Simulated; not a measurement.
## Li started on a Si site in α-quartz SiO2, 72 atoms, charge −2

All numbers come from an electronic-structure code (PAW, plane waves, no spin–orbit coupling) at the single k point (¼, ¼, ¼) without its symmetry partners. The atoms were relaxed with PBEsol in a fixed cell; other functionals are single points on those atoms unless said otherwise. The valence top and gap of the host come from its small cell on a dense mesh, with the band extrema sought between the mesh points, lined up by the mean potential, PBEsol gap 5.72 eV, HSE06 gap 7.67 eV. The charge correction uses an assumed dielectric constant of 4.5.

Cell: a = 9.902 Å, b = 9.902 Å, c = 10.886 Å, α = 90.00°, β = 90.00°, γ = 120.00°.

Nearest atoms after relaxation, from the placed atom (for vacancies from the middle of the vacant sites): O at 1.85 Å, O at 1.85 Å, O at 1.86 Å, O at 1.87 Å, Si at 3.07 Å, Si at 3.07 Å, Si at 3.08 Å, Si at 3.08 Å.

Chemical potentials μ are those of reference phases of the elements at zero temperature by the same functional (the usual solids, diamond for C, grey Sn, and the molecules H2, N2, O2, F2, Cl2, Br2 and S8).

| functional | E(defect) − E(host) − Σ nμ + q·E_VBM (eV) | monopole (eV) | alignment (eV) | formation energy at E_F = VBM (eV) | moment (μB) | wall time, shared host |
| --- | --- | --- | --- | --- | --- | --- |
| PBEsol | 12.59 | 1.86 | 0.18 | 14.63 | 1.0 | 3.2 min on 7 threads of Neoverse-V2 (relaxation) |
| HSE06 | 15.99 | 1.86 | 0.20 | 18.05 | 1.0 | 29 min on 7 threads of Neoverse-V2 |

HSE06 one-electron levels near the gap (the ten most localised at most), from the host's valence top, not corrected for the charge's images:

| level (eV) | spin | filling | atoms sharing it | element of the atom with most weight |
| --- | --- | --- | --- | --- |
| 0.68 | down | 1.00 | 4.2 | O |
| 0.68 | up | 1.00 | 4.3 | O |
| 0.94 | up | 1.00 | 3.6 | O |
| 1.01 | up | 1.00 | 3.6 | O |
| 1.15 | up | 1.00 | 3.9 | O |
| 1.19 | up | 1.00 | 3.9 | O |
| 1.20 | down | 1.00 | 3.5 | O |
| 1.22 | down | 1.00 | 4.2 | O |
| 1.73 | down | 1.00 | 4.2 | O |
| 1.96 | down | 1.00 | 3.7 | O |

PBEsol tends to spread a hole over several anions where a hybrid would trap it on one, and single points on PBEsol atoms lack that distortion.

All elements are taken at their own reference at once; growth conditions shift these energies, within the limits that competing phases set.

One k point and a cell of this size can leave errors of several tenths of an eV in such numbers.
